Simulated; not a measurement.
**Ga2Ge2O3: competing structures**

Method: DFT PBE, scalar-relativistic, plane waves, PAW. All cells share a 420 eV cutoff and Γ-centred k meshes spaced at most about 0.3 Å⁻¹ (about 0.25 or finer for metals, 2π included). No spin polarisation.

Energies over the elements count from the elements' standard structures at the same level (O₂ as a molecule), with no fitted energy shifts.

Temperature and zero-point effects are left out. Only the structures computed here compete, so a lower one can exist. No dispersion correction is applied, so the spacing and binding between layers, chains or molecules are poorly described (P-3m1), and this can change margins and order among such cells. Kohn–Sham gaps at this level usually fall short of measured ones.

Invented guesses were relaxed alike, and ends that match in structure were merged. ΔE counts from the first row. Coordination counts O atoms around Ga and Ge (those within 1.25 times the shortest such distance or 1.15 times the sum of covalent radii; a plus sign parts nearer from farther groups; the shortest distance is added where it is long for a bond). The ends were matched against large subsets of the Crystallography Open Database and the Materials Project, so a missing match doesn't prove that a structure is unreported.

| # | reached from | type and space group | atoms | Å³/atom | coordination | ΔE (meV/atom) | gap on mesh (eV) | in databases |
| --- | --- | --- | --- | --- | --- | --- | --- | --- |
| 1 | a cell proposed by chemical analogy | P-3m1 (No. 164) | 7 | 16.5 | Ga 3+3, Ge 1+6 from 4.1 Å | 0 | 0.00 | no match |
| 2 | a cell proposed by chemical analogy | I2_13 (No. 199) | 14 | 23.0 | Ga 3 from 2.3 Å, Ge 3 | 164 | 1.79 | no match |
| 3 | random cell | Cmm2 (No. 35) | 7 | 14.7 | Ga 2+1, Ge 1+2 | 220 | 0.13 | no match |

The lowest: Space group P-3m1 (No. 164), trigonal, a = 3.014 Å, c = 14.713 Å. Around Ga lie 3 O at 1.90 Å and 3 O at 2.24 Å; Ge has 9 Ge at 2.85–3.01 Å; O on a site of symmetry 3m is surrounded by 3 Ga at 1.90 Å; around O on a site of symmetry -3m lie 6 Ga at 2.24 Å. Its energy over the elements is −1.07 eV/atom. It lies below the elements, which doesn't yet make it stable against other compounds or structures. An observed structure of this formula, if there is one, may be missing.

```cif
data_structure
_symmetry_space_group_name_H-M 'P-3m1'
_symmetry_Int_Tables_number 164
_cell_length_a 3.0141
_cell_length_b 3.0141
_cell_length_c 14.7130
_cell_angle_alpha 90.000
_cell_angle_beta 90.000
_cell_angle_gamma 120.000
_cell_volume 115.75
loop_
_atom_site_label
_atom_site_type_symbol
_atom_site_symmetry_multiplicity
_atom_site_Wyckoff_symbol
_atom_site_fract_x
_atom_site_fract_y
_atom_site_fract_z
_atom_site_occupancy
Ga1 Ga 2 d 0.33333 0.66667 0.09628 1
Ge1 Ge 2 d 0.66667 0.33333 0.42347 1
O1 O 2 d 0.66667 0.33333 0.14752 1
O2 O 1 a 0.00000 0.00000 0.00000 1
```

The second: Space group I2_13 (No. 199), cubic, a = 8.631 Å. Around Ga lie 3 O at 2.29 Å; Ge has 3 O at 1.96 Å; around O lie 2 Ge at 1.96 Å and 2 Ga at 2.29 Å. Counting O atoms around Ga and Ge, the first has Ga 3+3, Ge 1+6 from 4.1 Å and the second has Ga 3 from 2.3 Å, Ge 3. Cells relaxed within their symmetry can be saddle points. Some structure types and database cells were kept out of the candidates from the start, so a known form may be missing.
